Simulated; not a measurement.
Cu Kα1 powder pattern (kinematic, no thermal factors).
2θ (°) (relative intensity): 13.39 (2), 20.15 (6), 26.98 (18), 30.71 (3), 30.97 (7), 31.96 (5), 32.69 (100), 33.90 (20), 34.57 (15), 38.29 (56), 42.88 (1), 44.57 (2), 50.05 (15), 54.45 (24), 56.06 (9), 58.65 (2), 60.34 (11), 61.80 (10), 63.31 (4), 64.98 (13), 65.71 (17), 66.12 (2), 67.15 (3), 68.51 (10), 69.53 (2), 75.63 (1), 77.08 (4), 81.97 (3), 82.28 (1), 85.02 (5), 85.63 (4), 88.25 (9), 89.75 (11)

The pattern is computed from a structure relaxed with DFT PBE, scalar-relativistic, plane waves, PAW. No spin polarisation. Its elements are Si, Sn.

Problem. Give the structure.

Solution. SiSn₄.
Space group R-3m:H (No. 166). a = 3.368 Å, b = 3.368 Å, c = 39.632 Å, α = 90.00°, β = 90.00°, γ = 120.00°
```json
{"atom": "Si", "site": "3b", "symmetry": "-3m", "x": "0.6667", "y": "0.3333", "z": "0.8333"}
{"atom": "Sn", "site": "6c", "symmetry": "3m", "x": "0.3333", "y": "0.6667", "z": "0.7769"}
{"atom": "Sn", "site": "6c", "symmetry": "3m", "x": "0.3333", "y": "0.6667", "z": "0.9649"}
```

A pattern alone doesn't exclude other cells with like lines; this is the one computed.

It was reached by relaxing an invented guess, and it needn't be the stable form of this composition.

Wall time of the runs with 5 atoms in the input, where recorded: PBE single point, 2.4 min; PBE cell relaxation, 3.3 min. They ran on one thread of Intel Xeon Platinum 8488C (Sapphire Rapids). This isn't a like-for-like benchmark. The hosts were shared with other jobs. The program was a development build.
